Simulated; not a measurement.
All numbers below come from DFT PBE, scalar-relativistic, plane waves, PAW. Settings: cutoff 420 eV, Γ-centred meshes spaced at most about 0.3 Å⁻¹, and about 0.25 Å⁻¹ or finer for metals (2π included), Gaussian smearing. No spin polarisation in the final relaxations.

These are static total energies at zero pressure. All come from trial cells, and lower structures may exist.

Question: Order these relaxed structures of CdGa₂O₃ by energy, lowest first, with the energy over the lowest of them.
A.

Space group R-3m:H (No. 166). a = 5.970 Å, b = 5.970 Å, c = 8.261 Å, α = 90.00°, β = 90.00°, γ = 120.00°
```tsv
atom	site	symmetry	x	y	z
Cd	3a	-3m	0.0000	0.0000	0.0000
Ga	6c	3m	0.3333	0.6667	0.3466
O	9d	.2/m	0.8333	0.1667	0.1667
```

B.

Space group P-4m2 (No. 115). a = 3.161 Å, b = 3.161 Å, c = 8.443 Å, α = 90.00°, β = 90.00°, γ = 90.00°
```json
{"atom": "Cd", "site": "1a", "symmetry": "-4m2", "x": "0.0000", "y": "0.0000", "z": "0.0000"}
{"atom": "Ga", "site": "2g", "symmetry": "2mm.", "x": "0.0000", "y": "0.5000", "z": "0.6352"}
{"atom": "O", "site": "1b", "symmetry": "-4m2", "x": "0.5000", "y": "0.5000", "z": "0.0000"}
{"atom": "O", "site": "2g", "symmetry": "2mm.", "x": "0.0000", "y": "0.5000", "z": "0.3908"}
```

C.

Space group P4/mmm (No. 123). a = 2.871 Å, b = 2.871 Å, c = 8.619 Å, α = 90.00°, β = 90.00°, γ = 90.00°
| atom | site | symmetry | x | y | z |
| --- | --- | --- | --- | --- | --- |
| Cd | 1a | 4/mmm | 0.0000 | 0.0000 | 0.0000 |
| Ga | 2g | 4mm | 0.0000 | 0.0000 | 0.3354 |
| O | 2h | 4mm | 0.5000 | 0.5000 | 0.1750 |
| O | 1d | 4/mmm | 0.5000 | 0.5000 | 0.5000 |

D.

Space group Cmmm (No. 65). a = 5.309 Å, b = 9.406 Å, c = 3.426 Å, α = 90.00°, β = 90.00°, γ = 90.00°
```
atom  site  symmetry       x       y       z
  Cd    2b       mmm  0.5000  0.0000  0.0000
  Ga    4f     ..2/m  0.2500  0.2500  0.5000
   O    4i       m2m  0.5000  0.2205  0.0000
   O    2d       mmm  0.0000  0.0000  0.5000
```

Answer: B (0 meV/atom), A (100 meV/atom), C (389 meV/atom), D (421 meV/atom). Forms: B P-4m2; A R-3m; C Cd and Ga ordered on caesium chloride sites, P4/mmm; D Cmmm. Counting O atoms around Cd and Ga (those within 1.25 times the shortest such distance or 1.15 times the sum of covalent radii; a plus sign parts nearer from farther groups; the shortest distance is added where it is long for a bond): B has Cd 4, Ga 5; A has Cd 6, Ga 3; C has Cd 8 from 2.5 Å, Ga 8 from 2.5 Å; D has Cd 2, Ga 4+2.

Weakly bound directions are ill-defined at this level, which has no dispersion term (P-4m2), and this can change margins and order among such cells. A magnetic state wasn't ruled out in cells without spin, among them R-3m, Cmmm. Cells relaxed within their symmetry can be saddle points. Some structure types and database cells were kept out of the candidates from the start, so a known form may be missing.

Run times: 4 of the runs behind this (PBE cell relaxation; inputs of 6 atoms) needed 2.1 to 4.6 min of wall time each, on one thread of Intel Xeon at 2.7 GHz. Launch command: `dft run input.yaml --threads 1 --pin off --max-ram 2560MiB --backend cpu --events-out ev --progress --plain --runs-dir out`. The hosts were shared, so the times are rough. The program was a development build.
